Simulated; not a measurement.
# Relaxing ScAlSn

All numbers below come from an electronic-structure code, DFT PBE, scalar-relativistic, plane waves, PAW. Cutoff 420 eV, Γ-centred k mesh, Gaussian smearing, no spin polarisation in the final step.

ScAlSn was placed on the sites of a reported LiBeP cell (P4/nmm, No. 129), with Sc in place of Li, Al in place of Be, Sn in place of P, at a guessed volume.

```
CELL_PARAMETERS angstrom
4.32372 0.00000 0.00000
0.00000 4.32372 0.00000
0.00000 0.00000 7.21058
ATOMIC_POSITIONS crystal
Sc 0.50000 0.00000 0.65900
Sc 0.00000 0.50000 0.34100
Al 0.00000 0.00000 0.00000
Al 0.50000 0.50000 0.00000
Sn 0.50000 0.00000 0.21900
Sn 0.00000 0.50000 0.78100
```

Cell and atoms relax at zero pressure; the relaxation can't lower the symmetry of the start. After a coarse first stage the cell is made exact in the group found at 0.06 Å.

Energies over the elements count from the elements' standard structures at the same level, with no empirical corrections.

Question: Which crystal results?

Answer: It keeps P4/nmm (No. 129). Conventional cell: a = 4.114 Å, c = 7.604 Å. Sc has 5 Sn at 2.91–2.96 Å and 4 Al at 3.15 Å; Al is coordinated by 4 Al at 2.91 Å, 4 Sn at 3.05 Å and 4 Sc at 3.15 Å; Sn has 5 Sc at 2.91–2.96 Å and 4 Al at 3.05 Å.

```
Sc Al Sn
1.0
     4.11389    0.00000    0.00000
     0.00000    4.11389    0.00000
     0.00000    0.00000    7.60365
Sc Al Sn
2 2 2
Direct
  0.50000 0.00000 0.68590
  0.00000 0.50000 0.31410
  0.00000 0.00000 0.00000
  0.50000 0.50000 0.00000
  0.50000 0.00000 0.29643
  0.00000 0.50000 0.70357
```

Question: What are its volume, energy, density and gap?

Answer: The volume per atom is 21.45 Å³, the density is 4.92 g/cm³ and the energy over the elements is -0.33 eV/atom. The gap on the 10×10×6 mesh is 0 eV (a metal).

The final run used a 10×10×6 mesh on its 6-atom cell and 0.10 eV smearing. The k mesh leaves about 4 meV/atom of noise in metals. A structure relaxed within its symmetry needn't be a true minimum.

Cost: 3 runs of about 2.2 core-minutes in all, on Arm Neoverse V2 (shared hosts).